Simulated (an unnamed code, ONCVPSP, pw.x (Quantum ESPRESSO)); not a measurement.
Equation-of-state test of one ONCV potential (B (Z = 5))

```json
{
  "Element": "boron (B)",
  "Generator": "ONCVPSP 4.0.1.1 (patched build)",
  "Type": "optimised norm-conserving Vanderbilt (ONCV)",
  "Functional": "PBEsol",
  "Relativity": "scalar-relativistic",
  "Frozen core": "[He]",
  "Valence charge": "3",
  "Reference configuration": "2s2 2p1",
  "Partial waves": "2s: rc 1.70 bohr, ncon 4, nbas 9, qcut 3.7 1/bohr, local; 2p: rc 2.40 bohr, ncon 3, nbas 6, qcut 6.2 1/bohr, 2 projectors, debl 1.9 Ha; d scattering state at 0.03 Ha: rc 2.15 bohr, ncon 3, nbas 7, qcut 4.4 1/bohr, 3 projectors, debl 1.9 Ha",
  "Local potential": "the s channel",
  "Core correction": "Teter function, fcfact 4.75, rcfact 1.4"
}
```

Atomic tests: cutoffs needed: 10 Ha and 68 Ha (the cutoffs (Ha) at which the residual kinetic energy of the hardest occupied pseudo-wave falls to 1 and 0.1 mHa per electron); ghost test: no bound ghost flagged; no localised positive-energy state flagged; largest excitation error: +118 meV (all-electron minus pseudo) for 2s1 2p0, out of 4 test configurations.

Crystal test: sc B in pw.x 7.5, no spin, 17³ k-points, Fermi–Dirac smearing 0.01 Ry, cutoffs 160/640 Ry. The reference is all-electron LAPW (unnamed code) with the same functional, mesh and smearing; V0 and B0 come from Birch–Murnaghan fits to the pressures at five volumes. Errors are pseudo minus all-electron; Δ is the rms difference of the E(V) curves that follow from these fits, minima aligned, over ±6 % about the mean V0. Mesh and smearing are coarse, so the numbers serve the comparison and aren't converged zero-temperature values; the lattice is a test structure that the element need not adopt.

All-electron: a0 = 1.878 Å (V0 = 6.62 Å³/atom), B0 = 241.4 GPa.

Q: How far does the potential miss the all-electron equation of state?

A: mean pressure error (GPa): -10.35; a0 (Å): 1.849; a0 error (%): -1.53; B0 error (%): +1.0; Δ (meV/atom): 15.9. The largest radius (2.40 bohr) exceeds half the bond length (1.78 bohr), so the spheres overlap, which is one possible source of error among others. This is a poor potential for the solid.

```
V (Å³/atom)  P all-electron (GPa)  P pseudo (GPa)
      6.318                 12.42            0.26
      6.485                  5.34           -5.82
      6.651                 -0.97          -11.23
      6.817                 -6.59          -16.04
      6.984                -11.59          -20.33
```

Q: At the middle volume, how do free energy and pressure move when the wave cutoff is lowered (ecutrho kept at four times it)?

A:

| cutoff (Ry) | shift of F (meV/atom) | shift of P (GPa) |
| --- | --- | --- |
| 72 | +8.9 | +0.28 |
| 96 | +5.7 | -0.01 |
| 128 | +4.0 | +0.05 |

The run at the middle volume (165 k-points, 5 iterations) took about 28 s on one core of a shared host (Neoverse-N1, 64 threads, 124 GiB, load 58).
